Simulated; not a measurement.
The system is SiC.

```xyz
2
Lattice="0.0000 2.4175 2.4175 2.4175 0.0000 2.4175 2.4175 2.4175 0.0000" Properties=species:S:1:pos:R:3 pbc="T T T"
Si    0.0000    0.0000    0.0000
C     2.4175    2.4175    2.4175
```

The cell was built by a generator and needn't be a form met in nature.

| Item | Value |
| --- | --- |
| Program | unnamed code |
| Task | relaxation of cell and atoms |
| Functional | PBEsol |
| Potentials or basis | built-in PAW |
| Cutoff | 420 eV (not typed: the program's choice for these potentials) |
| k mesh | 10 × 10 × 10 |
| Occupations | fermi-dirac, width 0.05 eV |
| Spin | no spin polarisation |

At the start: volume 14.13 Å³/atom.

Q: How do energy, volume and symmetry change on relaxing?

A: It ends after 10 steps and the volume is 8.21 Å³/atom (-41.9 %); space group Fm-3m (No. 225, to 0.05 Å).

Step by step:
| step | energy change (eV) | largest force (eV/Å) | volume (Å³) |
| --- | --- | --- | --- |
| 1 | 0.0000 | 0.0000 | 28.26 |
| 2 | -1.0234 | 0.0000 | 24.32 |
| 3 | -1.9015 | 0.0000 | 20.77 |
| 4 | -2.4587 | 0.0000 | 17.58 |
| 5 | -2.5123 | 0.0000 | 16.55 |
| 6 | -2.5129 | 0.0000 | 16.45 |
| 7 | -2.5129 | 0.0000 | 16.45 |
| 8 | -2.5099 | 0.0000 | 16.45 |
| 9 | -2.5099 | 0.0000 | 16.43 |
| 10 | -2.5099 | 0.0000 | 16.43 |

Final structure:
```
Si C
1.0
     0.00000    2.01765    2.01765
     2.01765    0.00000    2.01765
     2.01765    2.01765    0.00000
Si C
1 1
Direct
  0.00000 0.00000 0.00000
  0.50000 0.50000 0.50000
```

Caveat: the volume moved by over 15 %; the plane-wave basis is chosen anew once the cell has moved, so the energies of steps on either side of that aren't comparable; the pressure holds a Pulay correction of +0.3 GPa for the finite cutoff; the PAW data sets come from PBE, with cores solved anew for the run's functional, which leaves a small shift of forces and pressure.

The PBEsol cell relaxation behind this (2 atoms in its input) took 4 s of wall time on 2 threads of Arm Neoverse V2, with a peak memory of 0.28 GiB. The command was `dft run input.yaml --threads 2 --pin off --max-ram 5632MiB --backend cpu --events-out ev --progress --plain --runs-dir out`. The host was shared, so the time is rough. The program was a development build.
